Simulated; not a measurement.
An input:

```yaml
crystal:
  lattice:
    - [2.7502055349, 0.0, 0.0]
    - [0.0, 2.7502055349, 0.0]
    - [0.0, 0.0, 2.7502055349]
  atoms:
    - { symbol: Ga, position: [0.0, 0.0, 0.0] }
hamiltonian:
  xc: revpbe
  pseudopotentials:
    kind: paw
    paw:
      Ga: "pseudopotentials/Ga.paw"
basis:
  ecutwfc: 420
  fft_grid_basis: typed
kpoints:
  mp_grid: { grid: [19, 19, 19], shift: [0, 0, 0] }
magnetization:
  spin_polarized: false
scf:
  occupations: { method: fermi_dirac, width: 0.1 }
output:
  write_density: true
  write_potential: true
  elf: true
  volumetric_format: npy
```

Output

```
Engine: dft, aarch64-unknown-linux-gnu
Pseudopotentials: kind: paw
Pseudopotential: Ga, paw, valence charge 13, recommended cutoff 420 eV (normal) 
Functional definition: revPBE
  parameter kappa = 1.245
  parameter beta = 0.06672455060314922
  exchange = pbe_x(kappa = kappa, mu = beta*pi^2/3)
  correlation = pbe_c(beta = beta)
Crystal: 1 atoms, lattice volume = 20.802 Å³
Basis set: ecut = 420 eV, 437 PW (Γ)
Bands: 11, of which v1, the nominal top of the filled ones, is band 7 counted from 1 (6 counted from 0)
Symmetry: 48 space group operations
Space group: Pm-3m (ITA 221), of the structure as read, at distance tolerance 2.8e-5 Å
k-points: 220 of 6859
Non-local potential: Ga, projectors of the file, l = 0: 2, l = 1: 2, l = 2: 3, l = 3: 1
PAW form: soft (Blöchl's): semilocal exchange-correlation on the pseudo side does not see the compensation charge
PAW frozen core: Ga, regenerated for the run's functional, and the local potential with it (the file was generated under x = pbe(κ = 0.804, μ = 0.2195149727645171), c = pbe(β = 0.06672455060314922))
PAW one-centre angular grid: Ga, 590 points (default); XC on 64 Gauss nodes
Initial density: superposition of atomic densities (neutral atoms: chi_scale 0, normalization atom), corrected by the library's trained network
Initial wavefunctions: pseudopotential atomic-orbital guess
Functional: x = revpbe(κ = 1.245, μ = 0.2195149727645171), c = pbe(β = 0.06672455060314922)
SCF iter   1: F=—  HF=-3786.922501 eV  |F-HF|=—  |Δ(HF+E_count)|=         —  Δρ=2.77e-3  dr2=6.11e-4  ethr=1.77e-3  ⟨swp⟩=5.1  Hψ=14291  notcnv=0
SCF iter   2: F=—  HF=-3786.922059 eV  |F-HF|=—  |Δ(HF+E_count)|=   4.42e-4  Δρ=6.00e-4  dr2=6.34e-5  ethr=4.70e-6  ⟨swp⟩=2.0  Hψ=5314  notcnv=0
SCF iter   3: F=—  HF=-3786.922036 eV  |F-HF|=—  |Δ(HF+E_count)|=   2.24e-5  Δρ=4.57e-4  dr2=2.21e-5  ethr=4.88e-7  ⟨swp⟩=2.0  Hψ=3513  notcnv=0  defer=3
SCF iter   4: F=—  HF=-3786.922040 eV  |F-HF|=—  |Δ(HF+E_count)|=   3.72e-6  Δρ=8.79e-5  dr2=7.99e-7  ethr=1.70e-7  ⟨swp⟩=1.9  Hψ=2586  notcnv=0  defer=3
iter 5 did not close the SCF: its close was put off for the readings that it lacked (scf_convergence_deferred on its scf_iter line)
SCF iter   5: F=-3786.922040 eV  HF=-3786.922040 eV  |F-HF|=5.46e-12  |Δ(HF+E_count)|=   2.46e-7  Δρ=5.21e-6  dr2=5.56e-9  ethr=6.15e-9  ⟨swp⟩=2.1  Hψ=3619  notcnv=0  defer=1
SCF iter   6: F=-3786.922040 eV  HF=-3786.922040 eV  |F-HF|=9.09e-10  |Δ(HF+E_count)|=   3.69e-9  Δρ=1.84e-6  dr2=4.32e-10  ethr=4.28e-11  ⟨swp⟩=1.3  Hψ=7529  notcnv=0
SCF 1 converged in 6 iterations: F = -3786.922040 eV  dr2 = 4.32e-10
SCF converged after 6 iterations
Free energy (F): -3786.922040 eV
Harris-Foulkes:  -3786.922040 eV  (|F-HF|=9.09e-10)
Internal energy: -3786.905835 eV  (E = F + TS)
E sigma→0 (E₀):  -3786.913938 eV
Entropy (-TS):   -0.016205 eV (-16.205 meV/atom)
Fermi energy:    8.328266 eV
--- Per-component energies (eV) ---
  E_band       = -51.645786
  E_kinetic    = 114.117964
  E_local      = -1892.773364  (includes V_loc(G=0)·N_el)
  E_nonlocal   = 421.917389
  E_hartree    = 883.701206
  E_xc         = -69.051025
  E_vxc        = -57.525261  (∫ρ·V_xc dr)
  E_paw        = -1989.426509  (= ΣΔE_a)
  E_vpaw       = -404.786071  (= ΣTr[D̂ρ^β])
  E_aug_tail   = -0.000103  (compensation charges beyond the density's cutoff)
  E_ewald      = -1255.302025
  E_core_change = -0.089369  (= ΣΔE_core)
  E_smearing   = -0.016205  (= −TS)
  E_closure    = -0.000000  (closes the sum)
  Σ components = -3786.922040   (vs F -3786.922040, Δ=0.00e0)
--- Band table (eV; the first three rows and the last of 220) ---
  k-point 0: bands = ["-6.7154", "-6.7154", "-6.2456", "-6.2456", "-6.2456", "-1.9778", "17.0557", "17.0557", "17.0557", "19.8667", "19.8667"]
  k-point 1: bands = ["-6.7145", "-6.7066", "-6.2491", "-6.2491", "-6.2453", "-1.9233", "16.1025", "17.1121", "17.1121", "19.9134", "20.5997"]
  k-point 2: bands = ["-6.7117", "-6.6814", "-6.2593", "-6.2593", "-6.2444", "-1.7593", "14.4433", "17.2802", "17.2802", "20.0524", "21.3372"]
  k-point 219: bands = ["-6.5504", "-6.5497", "-6.5497", "-6.1163", "-6.1163", "10.2057", "10.8813", "10.8813", "12.2769", "16.2400", "16.4493"]
```

Timing: the run behind this took 1.4 s of wall time on 2 threads of Arm Neoverse V2. The host was shared with other jobs. The program was a development build.
